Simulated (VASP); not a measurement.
TlS:

```
CELL_PARAMETERS angstrom
0.00000 2.92866 2.92866
2.92866 0.00000 2.92866
2.92866 2.92866 0.00000
ATOMIC_POSITIONS crystal
Tl 0.00000 0.00000 0.00000
S 0.50000 0.50000 0.50000
```

The cell was built by a generator and needn't be a form met in nature.

| Item | Value |
| --- | --- |
| Program | VASP 6.6.1 |
| Task | relaxation of cell and atoms |
| Functional | PBEsol |
| Dispersion | D4 |
| Potentials or basis | VASP PAW PBE potentials, release 64 (Tl_d, S) |
| Cutoff | 600 eV |
| k mesh | 8 × 8 × 8 |
| Occupations | fermi-dirac, width 0.05 eV |
| Spin | no spin polarisation |

At the start: pressure -4.5 GPa; volume 25.12 Å³/atom.

Task: How do energy, volume and symmetry change on relaxing?

Result: Over 3 steps the energy falls by 33.8 meV/atom and the volume is 22.93 Å³/atom (-8.7 %); space group Fm-3m (No. 225, to 0.05 Å).

The path:
```tsv
step	energy change (eV)	largest force (eV/Å)	pressure (GPa)	volume (Å³)
1	0.0000	0.0000	-4.51	50.24
2	-0.0661	0.0000	0.87	45.27
3	-0.0676	0.0000	-0.01	45.87
```

Final structure:
```yaml
crystal:
  lattice:
    - [0.00000, 2.84116, 2.84116]
    - [2.84116, 0.00000, 2.84116]
    - [2.84116, 2.84116, 0.00000]
  atoms:
    - { symbol: Tl, position: [0.00000, 0.00000, 0.00000] }
    - { symbol: S, position: [0.50000, 0.50000, 0.50000] }
```

Caveat: the PAW data sets were made with another functional, which shifts forces and pressure a little; pairwise dispersion overbinds metals, which lowers pressure and volume.

The PBEsol+D4 cell relaxation behind this (2 atoms in its input) took 56 s of wall time on one MPI rank of Intel Xeon Platinum 8488C (Sapphire Rapids). The command was `mpirun -np 1 vasp_std > vasp.out`. The host was shared with other jobs, which can slow a run.
